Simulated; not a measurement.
**Settings compared: YCo2Si2**

Run with:

```bash
dft run input.yaml --threads 1 --pin off --max-ram 2560MiB --backend cpu --events-out ev --progress --plain --runs-dir out
```

Input:

```yaml
crystal:
  lattice:
    - [0.0, 4.931113, 3.066814]
    - [0.0, -4.931113, 3.066814]
    - [5.776341, 0.0, -3.066814]
  atoms:
    - { symbol: Co, position: [0.74763, 0.49763, 0.99526] }
    - { symbol: Co, position: [0.00237, 0.75237, 0.50474] }
    - { symbol: Co, position: [0.25237, 0.50237, 0.00474] }
    - { symbol: Co, position: [0.99763, 0.24763, 0.49526] }
    - { symbol: Si, position: [0.696, 0.804, 0.25] }
    - { symbol: Si, position: [0.054, 0.446, 0.25] }
    - { symbol: Si, position: [0.304, 0.196, 0.75] }
    - { symbol: Si, position: [0.946, 0.554, 0.75] }
    - { symbol: "Y", position: [0.375, 0.125, 0.25] }
    - { symbol: "Y", position: [0.625, 0.875, 0.75] }
  symmetry: { tolerance: 0.0003 }
kpoints:
  mp_grid: { grid: [4, 4, 4], shift: [0, 0, 0] }
magnetization:
  spin_polarized: false
scf:
  occupations: { method: fermi_dirac, width: 0.0169 }
hamiltonian:
  pseudopotentials: { kind: paw }
  xc: pbe
basis:
  ecutwfc: 420
output:
  forces: true
  stress: true
  eigenvalues: true
  write_density: true
  write_potential: true
  elf: true
  volumetric_format: npy
```

Origin of the cell: a known structure type with other elements, at an estimated volume, so it need not be a known compound.

Output of this run (shortened):

```
Pseudopotentials: kind: paw
Pseudopotential: Co, paw, valence charge 17, recommended cutoff 420 eV (normal), Co.paw
Pseudopotential: Si, paw, valence charge 4, recommended cutoff 420 eV (normal), Si.paw
Pseudopotential: Y, paw, valence charge 11, recommended cutoff 420 eV (normal), Y.paw
Functional definition: PBE
  exchange = pbe_x(kappa = kappa, mu = beta*pi^2/3)
  correlation = pbe_c(beta = beta)
Crystal: 10 atoms, lattice volume = 174.709 Å³
Basis set: ecut = 420 eV, 3425 PW (Γ), exchange–correlation on 80×80×90 points (8 copies of the dense FFT grid, shifted against one another)
Bands: 64, of which v1, the nominal top of the filled ones, is band 53 counted from 1 (52 counted from 0)
Symmetry: 8 space group operations
Space group: Fddd (ITA 70), of the structure as read, at distance tolerance 1.7e-3 Å
[… 7 lines left out …]
Initial density: superposition of atomic densities (neutral atoms: chi_scale 0, normalization atom), corrected by the library's trained network
Functional: x = pbe(κ = 0.804, μ = 0.219515), c = pbe(β = 0.066725)
SCF iter   1: F=—  HF=-30751.040069 eV  Δρ=8.62e-3  dr2=8.00e-2
SCF iter   2: F=—  HF=-30751.038166 eV  Δρ=2.20e-3  dr2=4.81e-3  defer=69
SCF iter   3: F=—  HF=-30751.038016 eV  Δρ=1.15e-3  dr2=1.81e-3  defer=69
SCF iter   4: F=—  HF=-30751.037948 eV  Δρ=4.66e-4  dr2=3.20e-4  defer=69
SCF iter   5: F=—  HF=-30751.037909 eV  Δρ=1.17e-4  dr2=2.53e-5  defer=69
SCF iter   6: F=—  HF=-30751.038024 eV  Δρ=5.71e-5  dr2=4.31e-6  defer=69
SCF iter   7: F=—  HF=-30751.038024 eV  Δρ=8.38e-6  dr2=1.04e-7  defer=69
SCF iter   8: F=-30751.038024 eV  HF=-30751.038024 eV  Δρ=6.33e-6  dr2=6.20e-8
SCF 1 converged in 8 iterations: F = -30751.038024 eV  dr2 = 6.20e-8
SCF converged after 8 iterations
Free energy (F): -30751.038024 eV
Harris-Foulkes:  -30751.038024 eV  (|F-HF|=4.11e-8)
Internal energy: -30751.023330 eV  (E = F + TS)
E sigma→0 (E₀):  -30751.030677 eV
Entropy (-TS):   -0.014694 eV (-1.469 meV/atom)
Fermi energy:    11.198888 eV
--- Per-component energies (eV) ---
  E_band       = -1585.127967
  E_kinetic    = 2594.036179
  E_local      = -18119.696114  (includes V_loc(G=0)·N_el)
  E_nonlocal   = 2019.631035
  E_hartree    = 7706.247556
  E_xc         = -1205.540942
  E_vxc        = -1408.642393  (∫ρ·V_xc dr)
  E_paw        = -13767.466764  (= ΣΔE_a)
  E_vpaw       = -2082.988961  (= ΣTr[D̂ρ^β])
  E_aug_tail   = 0.000366  (compensation charges beyond the density's cutoff)
  E_ewald      = -9978.234644
  E_smearing   = -0.014694  (= −TS)
  Σ components = -30751.038024   (vs F -30751.038024, Δ=0.00e0)
--- Forces (eV/Å), atoms counted from 1 ---
  atom   1  Co     0.824649     0.000000     0.000000
  atom   2  Co    -0.824649     0.000000     0.000000
  atom   3  Co    -0.824649     0.000000     0.000000
[… 2 lines left out …]
  atom   6  Si     0.000000     0.184917     0.000000
  atom   7  Si     0.000000     0.184917     0.000000
  atom   8  Si     0.000000    -0.184917     0.000000
  atom   9  Y     -0.000000     0.000000     0.000000
  atom  10  Y      0.000000     0.000000     0.000000
  max |Σ_I F_I| component: 1.12e-16 eV/Å
--- Stress (GPa, compression-positive) ---
       -5.738418       0.000000       0.000000
        0.000000     -10.063720       0.000000
        0.000000       0.000000      -9.838306
  P = ⅓ Tr σ = -8.5468 GPa (-85.468 kbar)
```

The same input was run again with these changes:

1. `kpoints.mp_grid.grid` [4, 4, 4] → [3, 3, 3]
2. `accuracy` default → high
3. `hamiltonian.xc` pbe → revpbe; `scf.eigensolver.kind` default → davidson; `basis.precision` default → f64
4. `hamiltonian.hubbard` default → { sites: [{ species: Co, l: d, u_eff: 40.0 }] }; `scf.max_iter` default → 60

```
 run        end  SCF iterations  P (GPa)  max force component (eV/Å)  moment (μB)  ΔE(σ→0) (meV/atom)
base  converged               8    -8.55                       0.825            –                   0
   1  converged               7    -8.46                       0.890            –                0.79
   2  converged              11    -8.55                       0.825            –                0.00
   3  converged               8    -6.68                       0.843            –                   –
   4  converged              11   -11.17                       0.768            –                   –
```

Energies are compared only where functional, datasets, charge and starting cell are the same.

Not properties of the system: run 4 (an enormous U).

Caveats of the base run: no spin polarisation, so a magnetic state may lie lower; the k mesh is coarse if the cell is a metal.

Run 3: forces of this functional can be a tenth off on datasets made under PBE.

Time of the base run: 16 s of wall time on 1 CPU thread(s) of a shared host, from the program's own first density.
